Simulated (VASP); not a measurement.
# Y, band structure: which settings are enough?

Y, P6_3/mmc (no. 194), 2 atoms in the cell. RevPBE; PAW potentials Y_sv (PBE set). VASP 6.6.1.

Wanted: band energies at the path's corners within 0.006 eV.

What the run is for: bands; Route: KPOINTS_OPT.

Band energies at the path's corners: the two highest filled and two next bands alone, counted from the Fermi level of the mesh, whose own shifts they hold.

POSCAR:
```
Y
1.0
    3.6474000000      0.0000000000      0.0000000000
   -1.8237000000      3.1587410578      0.0000000000
    0.0000000000      0.0000000000      5.7306000000
Y
2
Direct
    0.6666666667      0.3333333333      0.7500000000
    0.3333333333      0.6666666667      0.2500000000
```

The series start from Plane-wave cutoff (eV): 240; Smearing width (eV): 0.03; k-point mesh: 10 × 10 × 5; Precision mode (PREC): Accurate; Bands in all (NBANDS): 26; Aspherical gradient terms in the spheres (LASPH): yes. Each series keeps the choices made before it, and each single choice may use up half of a tolerance.

## Plane-wave cutoff (eV)

| Plane-wave cutoff (eV) | Band energies at the path's corners, largest deviation (eV) | Time (s) |
|---|---|---|
| 160 | 0.0739 | 19 |
| 200 | 0.0249 | 32 |
| 240 | 0.0207 | 34 |
| 270 | 0.0114 | 39 |
| 330 | 0.0012 | 45 |
| 410 | 0.0004 | 55 |
| 500 (reference) | 0.0000 | 101 |

## Smearing width (eV)

| Smearing width (eV) | Band energies at the path's corners, largest deviation (eV) | Time (s) |
|---|---|---|
| 0.15 | 0.0121 | 46 |
| 0.1 | 0.0099 | 49 |
| 0.07 | 0.0096 | 46 |
| 0.05 | 0.0079 | 45 |
| 0.03 | 0.0033 | 45 |
| 0.02 (reference) | 0.0000 | 46 |

These runs use the 10 × 10 × 5 mesh, and narrower widths need denser meshes.

## k-point mesh

| k-point mesh | Band energies at the path's corners, largest deviation (eV) | Time (s) |
|---|---|---|
| 4 × 4 × 2 | 0.0990 | 34 |
| 5 × 5 × 3 | 0.0518 | 34 |
| 6 × 6 × 4 | 0.0540 | 40 |
| 8 × 8 × 4 | 0.0109 | 43 |
| 10 × 10 × 5 | 0.0213 | 46 |
| 12 × 12 × 7 | 0.0077 | 61 |
| 14 × 14 × 8 | 0.0096 | 77 |
| 16 × 16 × 9 | 0.0050 | 87 |
| 19 × 19 × 11 (reference) | 0.0000 | 126 |

## Precision mode (PREC)

| Precision mode (PREC) | Band energies at the path's corners, largest deviation (eV) | Time (s) |
|---|---|---|
| SingleN | 0.0005 | 75 |
| Normal | 0.0000 | 69 |
| Accurate (reference) | 0.0000 | 126 |

## Bands in all (NBANDS)

| Bands in all (NBANDS) | Band energies at the path's corners, largest deviation (eV) |
|---|---|
| 16 | 0.0001 |
| 17 | 0.0001 |
| 18 | 0.0001 |
| 20 | 0.0001 |
| 26 | 0.0001 |
| 36 (reference) | 0.0000 |

## Aspherical gradient terms in the spheres (LASPH)

| Aspherical gradient terms in the spheres (LASPH) | Band energies at the path's corners, largest deviation (eV) | Time (s) |
|---|---|---|
| yes | 0.0000 | 46 |
| no | 0.0002 | 46 |

## Question

The rows run from the loosest to the tightest (no order: aspherical gradient terms in the spheres). For each series: choose the loosest value from which every tighter one stays within half of the tolerance; where there is no order, keep the first row unless others stay within half of the tolerance and take at least 30 % less time, and then take the fastest.

## Answer

- Plane-wave cutoff (eV): 330
- Smearing width (eV): 0.02, the tightest run, since the next looser one is off by more than half of the tolerance (convergence isn't shown beyond it)
- k-point mesh: 19 × 19 × 11, the tightest run, since the next looser one is off by more than half of the tolerance (convergence isn't shown beyond it)
- Precision mode (PREC): SingleN
- Bands in all (NBANDS): 16
- Aspherical gradient terms in the spheres (LASPH): yes

## All choices together

| Input | Band energies at the path's corners, largest deviation (eV) |
|---|---|
| the program's defaults (naive) | 0.0838 |
| chosen settings | 0.0013 |
| reference settings throughout | 0.0000 |

The chosen settings stay within the tolerance of the reference run, but the reference itself isn't shown to be converged in: Smearing width (eV), k-point mesh.

## The input

INCAR:
```
GGA = RE
ISMEAR = -1
SIGMA = 0.02
LWAVE = False
LCHARG = False
NBANDS = 16
PREC = SingleN
LASPH = True
LREAL = False
ALGO = Normal
EDIFF = 1E-6
NELM = 120
GGA_COMPAT = False
ENCUT = 330
LMAXMIX = 4
```

KPOINTS:
```
Automatic mesh
0
Gamma
  19 19 11
  0 0 0
```

KPOINTS_OPT:
```
path GMKGALHA,LM,KH
12
line-mode
reciprocal
 0.0000000000  0.0000000000  0.0000000000  G
 0.5000000000  0.0000000000  0.0000000000  M

 0.5000000000  0.0000000000  0.0000000000  M
 0.3333333333  0.3333333333  0.0000000000  K

 0.3333333333  0.3333333333  0.0000000000  K
 0.0000000000  0.0000000000  0.0000000000  G

 0.0000000000  0.0000000000  0.0000000000  G
 0.0000000000  0.0000000000  0.5000000000  A

 0.0000000000  0.0000000000  0.5000000000  A
 0.5000000000  0.0000000000  0.5000000000  L

 0.5000000000  0.0000000000  0.5000000000  L
 0.3333333333  0.3333333333  0.5000000000  H

 0.3333333333  0.3333333333  0.5000000000  H
 0.0000000000  0.0000000000  0.5000000000  A

 0.5000000000  0.0000000000  0.5000000000  L
 0.5000000000  0.0000000000  0.0000000000  M

 0.3333333333  0.3333333333  0.0000000000  K
 0.3333333333  0.3333333333  0.5000000000  H
```

Commands:
```
cat potpaw_PBE.64/Y_sv/POTCAR > POTCAR
mpirun -np 1 vasp_std > vasp.out
```

The chosen input took VASP 6.6.1 46 s on 1 core (Intel Xeon Platinum 8488C (Sapphire Rapids)), a shared host.

## An input that fails: too few electronic steps

It ends without the result that was asked for.

Changes against the starting input:
```
- NELM = 120
+ NELM = 6
```
